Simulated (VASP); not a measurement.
Set up this calculation in VASP 6.6.1, as the native input.

```yaml
Task: work function
Functional: PBE
Potentials_or_basis: VASP PAW PBE potentials, release 64 (Si, Ni, H)
Cutoff: 520 eV
k_mesh: 10 × 10 × 1
Occupations: methfessel-paxton, width 0.1 eV
Spin: no spin polarisation
Dipole_correction: yes
Further_INCAR_settings: ALGO = Normal; EDIFF = 1e-06
```

The structure of Si8NiH (an interface model) lies in POSCAR:

```
Si8NiH                                  
1.0
    3.8668983000      0.0000000000      0.0000000000
   -1.9334491000      3.3488322000      0.0000000000
    0.0000000000      0.0000000000     24.3587415900
  Si              Ni              H             
     8     1     1
Direct
     1.0000000000000000    0.0000000000000000    0.3079277116932216
     0.6666669999999968    0.3333330000000032    0.3390724480565369
     0.6666669999999968    0.3333330000000032    0.4361022404800257
     0.3333330000000032    0.6666669999999968    0.4683773902104492
     0.3333330000000032    0.6666669999999968    0.5656739586604268
     0.0000000000000000    0.0000000000000000    0.5976646359510910
     0.0000000000000000    1.0000000000000000    0.6946638732032833
     0.3333330000000032    0.6666669999999968    0.7500157392522929
     0.6666669999999968    0.3333330000000032    0.7282100111212166
     0.0000000000000000    1.0000000000000000    0.2462175313714698
```

The cell was built by a generator and needn't be a form met in nature.

One way to write it, as run:

INCAR

```
PREC = Accurate
ENCUT = 520
EDIFF = 1E-6
ISMEAR = 1
SIGMA = 0.1
LREAL = False
LASPH = True
NELM = 150
ALGO = Normal
ISIF = 2
LWAVE = False
LCHARG = True
LDIPOL = True
IDIPOL = 3
DIPOL = 0.5 0.5 0.513
GGA = PE
LVHAR = True
LVACPOTAV = True
KPAR = 4
```

KPOINTS

```
regular mesh
0
Gamma
  10 10 1
```

Potentials or basis: VASP PAW PBE potentials, release 64 (Si, Ni, H).

Launch:

```bash
$ cat potpaw_PBE.64/Si/POTCAR potpaw_PBE.64/Ni/POTCAR potpaw_PBE.64/H/POTCAR > POTCAR
$ mpirun -np 4 vasp_std > vasp.out
```

Results of the run:

| Item | Value |
| --- | --- |
| Largest force | 0.017 eV/Å |
| Band gap on the k mesh | none (metal or under the smearing width) |
| Work function of the upper face | 5.30 eV |
| Work function of the lower face | 4.76 eV |

Wall time 99 s on 4 MPI ranks on Intel(R) Xeon(R) 6975P-C (Granite Rapids), on a shared host, peak memory 0.47 GiB a rank.
